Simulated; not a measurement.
The elements of this relaxed trial crystal are hidden behind letters.

```
lattice vectors (Å)
   1.6134    0.9315    5.2910
  -1.6134    0.9315    5.2910
   0.0000   -1.8630    5.2910
fractional positions
X 0.2480 0.2480 0.2480
X 0.7520 0.7520 0.7520
Z 0.0000 0.0000 0.0000
```

Level of theory: DFT PBE, scalar-relativistic, plane waves, PAW. Cutoff 420 eV, Γ-centred 12×12×8 mesh (3-atom cell), Gaussian smearing of 0.10 eV, no spin polarisation.

| Property | Result |
| --- | --- |
| Space group | R-3m (No. 166) |
| Conventional cell | a = 3.227 Å, c = 15.873 Å |
| Volume per atom | 15.90 Å³ |
| Density | 6.38 g/cm³ |
| Formation energy | −0.20 eV/atom |
| Gap on the 12×12×8 mesh of the 3-atom cell | 0 eV (a metal) |

Energies are uncorrected and count from the elements' standard states at the same level.

Q: X is a d-block element of period 5 and Z is an s-block element of period 1. Which elements are they?

A: X = Zr, Z = H, so the formula is Zr2H, here in the anti-cadmium chloride type. Density times volume gives a mean mass of 6.38 × 15.90/1.6605 = 61.1 u per atom, and this set has 61.2 u. Among the elements that the hints allow, noble gases aside, only these give it. Zr has 3 H at 2.30 Å and 12 Zr at 3.18–3.29 Å; H has 6 Zr at 2.30 Å.

The end has C2/m (No. 12) at a tolerance of 0.01 Å; the cell shown is made exact in the group found at 0.05 Å. A later test with randomly moved atoms came back to the same energy, though modes that don't fit the test's cell weren't probed. Another cell of the same search, in Pn-3m, lies 56 meV/atom lower, so this cell isn't the stable form at this level.

Wall times, where recorded: PBE single point (3 atoms), 4 s; PBE cell relaxation (3 runs, 3 to 6 atoms), 13 to 56 s each. They ran on one thread of Intel Xeon 6975P-C (Granite Rapids). Launch command: `dft run input.yaml --threads 1 --pin off --max-ram 2560MiB --backend cpu --events-out ev --progress --plain --runs-dir out`. This isn't a like-for-like benchmark. The hosts were shared, so the times are rough. The program was a development build.
